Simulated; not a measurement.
Structures of LiSc3: which is lowest?

Plane-wave DFT with scalar-relativistic PAW potentials, cutoff 420 eV, Γ-centred meshes chosen by cell and gap, Gaussian smearing with energies taken to zero width. Every cell was relaxed (cell and atoms) in a run of its own, within the symmetry of its start. Functional: PBE.

Relaxed structures (starts from databases or built by putting these elements on another compound's sites):
A. Pm-3m, 4 atoms in the computed cell, a = 4.538 Å; sites (symmetry × multiplicity) Li m-3m × 1, Sc 4/mm.m × 3; start: built
B. P6/mmm, 4 atoms in the computed cell, a = 5.080 Å, c = 4.574 Å; sites (symmetry × multiplicity) Li 6/mmm × 1, Sc -6m2 × 2 + 6/mmm × 1; start: built

**Question.** Rank them by energy. Could pressure change the order?

**Answer.**
```tsv
structure	group	E − E(lowest) (meV/atom)	V (Å³/atom)	gap on mesh (eV)
A	Pm-3m	0.0	23.36	0.00
B	P6/mmm	531	25.56	0.00
```

A is lowest, 531 meV/atom under B. The lowest is also the densest of these, so pressure wouldn't bring one of the others in at first order. Other structures may lie lower than all of these, and vibrations aren't counted.

Of two timed runs behind this (PBE cell relaxation; inputs of 4 atoms), the shorter took 24 s of wall time and the longer 75 s, on one thread of Arm Neoverse V2. The hosts were shared, so the times are rough. The program was a development build.
